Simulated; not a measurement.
A crystal relaxed with r2SCAN in a PAW code has space group Amm2 (No. 38) and a = 3.263 Å, b = 6.548 Å, c = 9.279 Å.

| atom | site | x | y | z |
| --- | --- | --- | --- | --- |
| Xx | 2a | 0.0000 | 0.5000 | 0.4989 |
| Xx | 4e | 0.5000 | 0.7481 | 0.2502 |
| In | 2a | 0.0000 | 0.5000 | 0.9992 |
| N | 2b | 0.5000 | 0.5000 | 0.6253 |
| N | 4d | 0.0000 | 0.2357 | 0.8679 |
| N | 2b | 0.5000 | 0.5000 | 0.1404 |

With r2SCAN the gap is 1.17 eV and direct, at Γ. HSE06 gives a direct gap of 1.97 eV at Γ. Meshes: r2SCAN 8×6×6, HSE06 4×4×4. r2SCAN's ε∞ is 6.2 along all three axes, to this precision.

**Question.** Which element is Xx?
A. B
B. Al
C. Ga
D. Tl

**Answer.** C. Xx is Ga: an ordered 8-atom cell of InGa3N4 on the zincblende lattice (Amm2). Around Ga lie 4 N at 1.96–2.01 Å; around Ga lie 4 N at 1.92–2.02 Å; around In lie 4 N at 2.09–2.12 Å; around N lie 4 Ga at 2.01–2.02 Å; around N lie 3 Ga at 1.96 Å and 1 In at 2.12 Å; around N lie 2 Ga at 1.92 Å and 2 In at 2.09 Å.

Values at 0 K without nuclear motion; spin polarisation is off, and the phase may be a hypothetical one.

Spin-orbit coupling is left out.

The meshes of the hybrids are coarse, so their gaps aren't converged to the digits shown.

Time and hardware: 7 timed runs behind this (inputs of 8 atoms) took 13 s to 2.5 min of wall time each (median 71 s), on 4 threads of Arm Neoverse V2. Among them: r2SCAN single point, 17 s; r2SCAN relaxation, 34 s; HSE06 single point, 1.9 min. The times give a sense of scale, and aren't a controlled comparison. The hosts were shared, so the times are rough. The program was a development build.
